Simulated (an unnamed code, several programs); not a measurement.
An ordered 4-atom cell of Ga2SbAs on the zincblende lattice (P-4m2), relaxed with PBE in the unnamed code (plane waves, PAW): the symmetry is P-4m2 (No. 115, tetragonal); conventional cell a = 4.236 Å, c = 5.978 Å, 26.82 Å³ an atom. Around As lie 4 Ga at 2.53 Å; around Ga lie 2 As at 2.53 Å and 2 Sb at 2.65 Å; around Sb lie 4 Ga at 2.65 Å. The cell was then scaled with its shape and fractional coordinates held, which makes it stiffer than a relaxed compression. Values at 0 K without nuclear motion; spin polarisation is off, and the phase may be a hypothetical one.

```tsv
V (Å³/atom)	E (meV/atom)
25.207	17.54
26.011	4.17
26.816	0.00
28.425	13.67
```

**Question.** Pass a cubic E = c₀ + c₁u + c₂u² + c₃u³, with u = V − 26.615 Å³, through these points.

**Answer.** c₀ = 0.25, c₁ = -2.514, c₂ = 6.299, c₃ = -0.4507 (meV and Å³).

**Question.** Where is the minimum, and what bulk modulus follows?

**Answer.** dE/du = 0 at u = +0.204, so V₀ = 26.82 Å³. B = V₀ d²E/dV² = 26.82 × (2c₂ + 6c₃u) = 26.82 × 12.047 = 323 meV/Å³, and 1 meV/Å³ is 0.16022 GPa: 52 GPa. A third-order Birch-Murnaghan fit to all five points gives 26.82 Å³ and 51 GPa.

**Question.** Predict the energy and the pressure at the withheld volume, 27.620 Å³.

**Answer.** With u = +1.005: E ≈ 3.63 meV and P = −dE/dV ≈ -1.41 GPa. The run gives 3.59 meV and, from its stress, -1.40 GPa.

Time and hardware: 5 of the runs behind this (PBE single point; inputs of 4 atoms) took 3.9 to 5 s of wall time each (median 4.5 s), on 2 threads of Arm Neoverse V2. Launch command: `dft run input.yaml --threads 2 --pin off --max-ram 2764MiB --backend cpu --events-out ev --progress --plain --runs-dir out`. The hosts were shared, so the times are rough. The unnamed code was a development build.
